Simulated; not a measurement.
A trial cell of Nb2SiO, before relaxation:

```
CELL_PARAMETERS angstrom
4.32060 0.00000 0.00000
0.00000 4.32060 0.00000
0.00000 0.00000 3.35924
ATOMIC_POSITIONS crystal
Nb 0.00000 0.50000 0.00000
Nb 0.50000 0.00000 0.00000
Si 0.00000 0.00000 0.50000
O 0.50000 0.50000 0.00000
```

Method: DFT PBE, scalar-relativistic, plane waves, PAW. Cutoff 420 eV, Gaussian smearing, Γ-centred meshes. Cell and atoms relax first on a coarse mesh, the cell is then made exact in the group found at 0.06 to 0.08 Å, and last on a converged mesh; the steps can't lower the symmetry of their start. No spin polarisation.

A guess keeps its type if space group and coordination stay and the shape of the cell changes little (axis ratios within about 15 %, angles within 6°); the volume may change.

Question: Will the relaxed cell still be of the starting type?

Answer: It keeps its type. The symmetry stays P4/mmm (No. 123). The volume per atom shrinks by 5.3 %, from 15.7 to 14.8 Å³. The shortest distance goes from 2.16 Å (Nb–O) to 2.12 Å (Nb–O). The ratio c/a of the conventional cell changes by a factor of 1.01. Counting neighbours within 15 % of an atom's shortest distance, the start has Nb 2, O 4, Si 8 and the end Nb 2, O 4, Si 8.

Energies over the elements count from the elements' standard structures at the same level (O₂ as a molecule), with no fitted energy shifts.

Question: At what energy does it end?

Answer: −1.09 eV/atom. A negative formation energy is needed for stability but isn't enough: competing phases decide.

The last run used an 8×8×10 mesh (in the run's order of axes) for its 4-atom cell and Gaussian smearing of 0.10 eV. A structure relaxed within its symmetry needn't be a true minimum.

Wall times with 4 atoms in the input, where recorded: PBE single point, 6.3 s; PBE cell relaxation (2 runs), 6.4 to 59 s each. They ran on one thread of Arm Neoverse V1. Launch command: `dft run input.yaml --threads 1 --pin off --max-ram 2560MiB --backend cpu --events-out ev --progress --plain --runs-dir out`. The times give a sense of scale, and aren't a controlled comparison. The hosts were shared, and the program was a development build.
